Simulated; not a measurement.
Ge, beta-Sn type: geometry optimisation

Level of theory: DFT, PBEsol, plane waves (420 eV) with PAW, scalar-relativistic. (PAW data from PBE, frozen cores regenerated.)

k-point mesh 12×12×9, Fermi-Dirac smearing 0.1 eV, no spin polarisation. Cell and atoms relax.

Starting structure:

```
Ge
1.0
    -2.64472    2.64472    1.44401
     2.64472   -2.64472    1.44401
     2.64472    2.64472   -1.44401
Ge
2
Direct
  0.00000 0.00000 0.00000
  0.75000 0.25000 0.50000
```

The pressure at the start is -6.1 GPa. By how much does the volume change?

From 20.20 to 18.35 Å³ per atom, -9.2 %. The final cell has a = 5.117 Å, c = 2.804 Å (c/a = 0.548).

How much energy does the relaxation gain?

38.8 meV per atom.

The k-point mesh keeps fewer symmetry operations than the starting structure has, so the cell can leave it.

Time and hardware: the PBEsol relaxation behind this (2 atoms in its input) took 39 s of wall time on 2 threads (processor not recorded). The program was a development build.
